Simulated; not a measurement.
# BaC2 (CaC2 type): a single-point run

The task is a single-point run on BaC2 (CaC2 type). The structure is shown as the input types it.

Computed with an electronic-structure code (DFT PBE, scalar-relativistic, plane waves, PAW, unless a step's input says otherwise).

1 further run of the same task is left out (it didn't finish).

## (1) The starting structure

It takes space group I4/mmm (No. 139, tetragonal). Conventional cell: a = 4.392 Å, b = 4.392 Å, c = 7.236 Å, α = 90.00°, β = 90.00°, γ = 90.00°. Around Ba (site symmetry 4/mmm) lie 10 C at 2.99 to 3.17 Å. C (site symmetry 4mm) is surrounded by 1 C at 1.26 Å.

Structure file:

```cif
data_structure
_symmetry_space_group_name_H-M 'P 1'
_symmetry_Int_Tables_number 1
_cell_length_a 4.7683
_cell_length_b 4.7683
_cell_length_c 4.7683
_cell_angle_alpha 125.151
_cell_angle_beta 125.151
_cell_angle_gamma 81.287
_cell_volume 69.80
loop_
_atom_site_label
_atom_site_type_symbol
_atom_site_fract_x
_atom_site_fract_y
_atom_site_fract_z
_atom_site_occupancy
Ba1 Ba 0.00000 0.00000 0.00000 1
C1 C 0.41273 0.41273 0.00000 1
C2 C 0.58727 0.58727 0.00000 1
```

## (2) Input and run

input.yaml reads:

```yaml
crystal:
  lattice:
    - [-2.1961852013, 2.1961852013, 3.6180970293]
    - [2.1961852013, -2.1961852013, 3.6180970293]
    - [2.1961852013, 2.1961852013, -3.6180970293]
  atoms:
    - { symbol: Ba, position: [0.0, 0.0, 0.0] }
    - { symbol: C, position: [0.4127280779, 0.4127280779, 0.0] }
    - { symbol: C, position: [0.5872719221, 0.5872719221, 0.0] }
basis:
  ecutwfc: 420
  ecutrho_ratio: 4
kpoints:
  mp_grid: { grid: [1, 1, 1] }
hamiltonian:
  xc: pbe
scf:
  occupations: { method: gaussian, width: 0.05 }
  max_iter: 75
output:
  forces: true
  stress: true
```

Launch:

```bash
dft run input.yaml --threads 2 --pin off --max-ram 2662MiB --backend cpu --events-out ev --progress --plain --runs-dir out
```

Q: Will this input give a usable result? If not, why, and what should change?

The program finished normally. Convergence says nothing about whether the input makes sense.

The suspect setting: kpoints.mp_grid.grid is [1, 1, 1]. One k-point can't sample the Brillouin zone of so small a cell.

To check: set kpoints.mp_grid.grid to [12, 12, 12].

Of two timed runs behind this (inputs of 3 atoms), the shorter took 0.4 s of wall time and the longer 40 s, on 2 threads of Arm Neoverse V1. Among them: PBE single point, 40 s. The hosts were shared with other jobs. The program was a development build.
